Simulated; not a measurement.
The cell below belongs to a search over invented structures; it isn't taken from experiment.

Input and command of a plane-wave DFT calculation:

```yaml
crystal:
  lattice:
    - [4.77192587, 0.0, 0.0]
    - [0.0, 4.77192587, 0.0]
    - [0.0, 0.0, 7.9037339]
  atoms:
    - { symbol: Sn, position: [0.0, 0.0, 0.24023252] }
    - { symbol: S, position: [0.25, 0.75, 0.0] }
    - { symbol: S, position: [0.25, 0.25, 0.0] }
    - { symbol: S, position: [0.75, 0.75, 0.0] }
    - { symbol: S, position: [0.75, 0.25, 0.0] }
    - { symbol: S, position: [0.5, 0.0, 0.56159961] }
    - { symbol: S, position: [0.5, 0.5, 0.56159961] }
    - { symbol: S, position: [0.0, 0.0, 0.56159961] }
    - { symbol: S, position: [0.0, 0.5, 0.56159961] }
basis:
  ecutwfc: 420
kpoints:
  mp_grid: { grid: [4, 4, 2] }
hamiltonian:
  xc: pbe
  dispersion: d3bj
scf:
  occupations: { method: gaussian, width: 0.1 }
  lower_state_search: "off"
output:
  forces: true
  stress: true
  eigenvalues: true
relax:
  adjacent_minimum: "off"
  f_tol: 0.04
  max_steps: 70
  cell: { stress_tol: 0.4 }
```

```bash
dft run input.yaml --threads 1 --pin off --max-ram 2560MiB --backend cpu --events-out ev --progress --plain --runs-dir out
```

Processor: Intel(R) Xeon(R) Processor @ 2.50GHz (Skylake/Cascade Lake), 1 thread, on a host shared with other jobs.

Estimate time, memory and problem size.

About 3.2 min, peak memory 0.44 GiB. It solves 40 bands at 12 k points (after reduction by symmetry) with about 3671 plane waves (on the last cell), in 105 SCF iterations over 14 ionic steps.
